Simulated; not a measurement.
**LDA, PBE, PBEsol and r²SCAN on S**

```yaml
crystal:
  lattice:
    - [0.00000, 1.99396, 1.99396]
    - [1.99396, 0.00000, 1.99396]
    - [1.99396, 1.99396, 0.00000]
  atoms:
    - { symbol: S, position: [0.00000, 0.00000, 0.00000] }
```

Conventional cell: a = 3.988 Å, b = 3.988 Å, c = 3.988 Å, α = 90.00°, β = 90.00°, γ = 90.00°. Around S (atom 1) lie 12 S at 2.82 Å.

The structure comes from a relaxation in the same program, started in the fcc type, and has space group Fm-3m. Whether it is a known phase or the ground state wasn't checked.

One fixed cell is solved with several functionals by full-potential LAPW, scalar-relativistically. A positive pressure means that the functional wants a larger cell.

Numerical set-up: a Γ-centred 16×16×16 k mesh, Fermi–Dirac smearing of 0.03 eV, basis error target 1 meV/atom, no spin polarisation.

```tsv
setting	P (GPa)	lowest level at Γ above −25 eV, from the valence-band top or, without a gap, the Fermi level (eV)
PBE	0.07	-16.72
LDA	?	-16.68
PBEsol	?	-16.73
r²SCAN	0.92	-17.52
```

(1) Give the missing entry: row "LDA", column "P (GPa)".

(2) Fill in "P (GPa)" for the row "PBEsol".

Answers

(1) -6.45.

(2) -5.09.

Timing: 4 timed runs behind this took 4.6 to 7.4 s of wall time each, on one thread (processor not recorded). The program was a development build.
